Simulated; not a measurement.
input.yaml

```yaml
crystal:
  lattice:
    - [0.0, 2.268232987, 2.268232987]
    - [2.268232987, 0.0, 2.268232987]
    - [2.268232987, 2.268232987, 0.0]
  atoms:
    - { symbol: Zr, position: [0.0, 0.0, 0.0] }
hamiltonian:
  xc: r2scan
  pseudopotentials:
    kind: paw_fr
    paw:
      Zr: "pseudopotentials/Zr.paw"
basis:
  ecutwfc: 500
  fft_grid_basis: typed
kpoints:
  mp_grid: { grid: [12, 12, 12], shift: [0, 0, 0] }
magnetization:
  noncollinear: true
  spin_orbit: true
scf:
  occupations: { method: fermi_dirac, width: 0.1 }
```

Terminal output

```
Engine: dft, x86_64-unknown-linux-gnu
Pseudopotentials: kind: paw_fr
Pseudopotential: Zr, paw_fr, valence charge 12, recommended cutoff 500 eV (meta_gga) 
Functional definition: r2SCAN
  parameter k0 = 0.174
  parameter k1 = 0.065
  parameter a1 = 4.9479
  exchange = r2scan_x(k0 = k0, k1 = k1, a1 = a1)
  correlation = r2scan_c
non-collinear run that drives no moment, with spin-orbit: no starting moment large enough to seed its density (crystal.atoms[].spin), no starting occupations that ask for one, no magnetisation constraint and no magnetic field, so the semilocal B_xc is pinned to zero
Crystal: 1 atoms, lattice volume = 23.340 Å³
Basis set: ecut = 500 eV, 609 PW (Γ), exchange–correlation on 96×96×96 points (64 copies of the dense FFT grid, shifted against one another)
Bands: 20, of which v1, the nominal top of the filled ones, is band 12 counted from 1 (11 counted from 0)
Symmetry: 48 space group operations + 48 with time reversal
Magnetic group: BNS 225.117 (UNI 1619), of the structure as read, at distance tolerance 2.9e-5 Å
k-points: 72 of 1728
Projection manifold: j_resolved (fully-relativistic pseudo-atomic orbitals)
Non-local potential: Zr, projectors of the file, l = 0: 3, l = 1: 4, l = 2: 4, l = 3: 4
PAW form: soft (Blöchl's): semilocal exchange-correlation on the pseudo side does not see the compensation charge
PAW frozen core: Zr, regenerated for the run's functional (the file was generated under x = pbe(κ = 0.804, μ = 0.2195149727645171), c = pbe(β = 0.06672455060314922))
PAW one-centre angular grid: Zr, 590 points (default); XC on 224 Gauss nodes
Initial density: superposition of atomic densities (chi_scale 0.1, normalization cell)
Initial wavefunctions: pseudopotential atomic-orbital guess
Functional: x = r2scan, c = r2scan; τ floored in thin density (d = 2e-4 eV/Å³)
iter 1 solved again at ethr=2.22e-3 eV; its pass at ethr=3.10e-3 eV (dr2=2.66e-1 eV) is discarded
SCF iter   1: F=—  HF=-4189.991256 eV  |F-HF|=—  |Δ(HF+E_count)|=         —  Δρ=3.04e-2  dr2=2.73e-1  dr2_τ=1.24e-3  dr2_m=0.00e0 (ungated)  ethr=2.22e-3  |M|=0.00e0 ∫|m|=0.00e0 μB  |m|>n=0.0e0 m-floor=0.0e0 τ_xc=0.0e0  β_m=0.30  ⟨swp⟩=1.0  Hψ=5099  notcnv=0
SCF iter   2: F=—  HF=-4190.004709 eV  |F-HF|=—  |Δ(HF+E_count)|=   1.35e-2  Δρ=2.34e-2  dr2=1.60e-1  dr2_τ=4.82e-4  dr2_m=0.00e0 (ungated)  ethr=2.22e-3  |M|=0.00e0 ∫|m|=0.00e0 μB  |m|>n=0.0e0 m-floor=0.0e0 τ_xc=0.0e0  β_m=0.65  ⟨swp⟩=2.0  Hψ=968  notcnv=0
SCF iter   3: F=—  HF=-4189.966395 eV  |F-HF|=—  |Δ(HF+E_count)|=   3.83e-2  Δρ=2.00e-3  dr2=4.46e-4  dr2_τ=9.33e-5  dr2_m=0.00e0 (ungated)  ethr=1.34e-3  |M|=0.00e0 ∫|m|=0.00e0 μB  |m|>n=0.0e0 m-floor=0.0e0 τ_xc=0.0e0  β_m=0.71  ⟨swp⟩=2.1  Hψ=1368  notcnv=0
SCF iter   4: F=—  HF=-4189.967888 eV  |F-HF|=—  |Δ(HF+E_count)|=   1.49e-3  Δρ=6.43e-4  dr2=4.88e-5  dr2_τ=1.55e-6  dr2_m=0.00e0 (ungated)  ethr=3.71e-6  |M|=0.00e0 ∫|m|=0.00e0 μB  |m|>n=0.0e0 m-floor=0.0e0 τ_xc=0.0e0  β_m=0.80  ⟨swp⟩=2.0  Hψ=1129  notcnv=0
SCF iter   5: F=—  HF=-4189.967933 eV  |F-HF|=—  |Δ(HF+E_count)|=   4.47e-5  Δρ=5.68e-5  dr2=2.80e-7  dr2_τ=2.74e-8  dr2_m=0.00e0 (ungated)  ethr=4.06e-7  |M|=0.00e0 ∫|m|=0.00e0 μB  |m|>n=0.0e0 m-floor=0.0e0 τ_xc=0.0e0  β_m=0.83  ⟨swp⟩=2.6  Hψ=1131  notcnv=0
SCF iter   6: F=-4189.967935 eV  HF=-4189.967934 eV  |F-HF|=6.14e-8  |Δ(HF+E_count)|=   1.37e-6  Δρ=1.92e-5  dr2=5.50e-8  dr2_τ=1.04e-9  dr2_m=0.00e0 (ungated)  ethr=8.33e-10  |M|=0.00e0 ∫|m|=0.00e0 μB  |m|>n=0.0e0 m-floor=0.0e0 τ_xc=0.0e0  ⟨swp⟩=3.0  Hψ=1612  notcnv=0
SCF 1 converged in 6 iterations: F = -4189.967935 eV  dr2 = 5.50e-8
SCF converged after 6 iterations
Magnetization: |M| = 0.0000 μB,  M = (+0.0000, +0.0000, +0.0000) μB
Absolute magnetization: 0.0000 μB (∫|m|)
  site 0: m = (+0.0000, +0.0000, +0.0000) μB, |m| = 0.0000 μB  (R = 1.32 Å)
Free energy (F): -4189.967935 eV
Harris-Foulkes:  -4189.967934 eV  (|F-HF|=6.14e-8)
Internal energy: -4189.921671 eV  (E = F + TS)
E sigma→0 (E₀):  -4189.944803 eV
Entropy (-TS):   -0.046264 eV (-46.264 meV/atom)
Fermi energy:    13.868988 eV
--- Per-component energies (eV) ---
  E_band       = -106.721862
  E_kinetic    = 331.703758
  E_local      = -625.820282  (includes V_loc(G=0)·N_el)
  E_nonlocal   = 80.124380
  E_hartree    = 193.124500
  E_xc         = -155.043818
  E_vxc        = -210.231479  (∫ρ·V_xc dr)
  E_paw        = -2966.010258  (= ΣΔE_a)
  E_vpaw       = -81.203432  (= ΣTr[D̂ρ^β])
  E_aug_tail   = 0.000011  (compensation charges beyond the density's cutoff)
  E_vtau       = 12.453002  (kinetic-family band-sum trace: ∫τ·v_τ [+ j·A + Jᵃ·Aᵃ] dr)
  E_ewald      = -1047.835032
  E_core_change = -0.164930  (= ΣΔE_core)
  E_smearing   = -0.046264  (= −TS)
  E_closure    = -0.000000  (closes the sum)
  Σ components = -4189.967935   (vs F -4189.967935, Δ=0.00e0)
```

Launched by

```sh
dft run input.yaml --threads 1 --pin off --max-ram 3584MiB --backend cpu --events-out ev --progress --plain --runs-dir out
```

On 1 thread of Intel(R) Xeon(R) Platinum 8259CL CPU @ 2.50GHz (Skylake/Cascade Lake) (shared host) this took about 16 s of wall time and 16 s of CPU time.
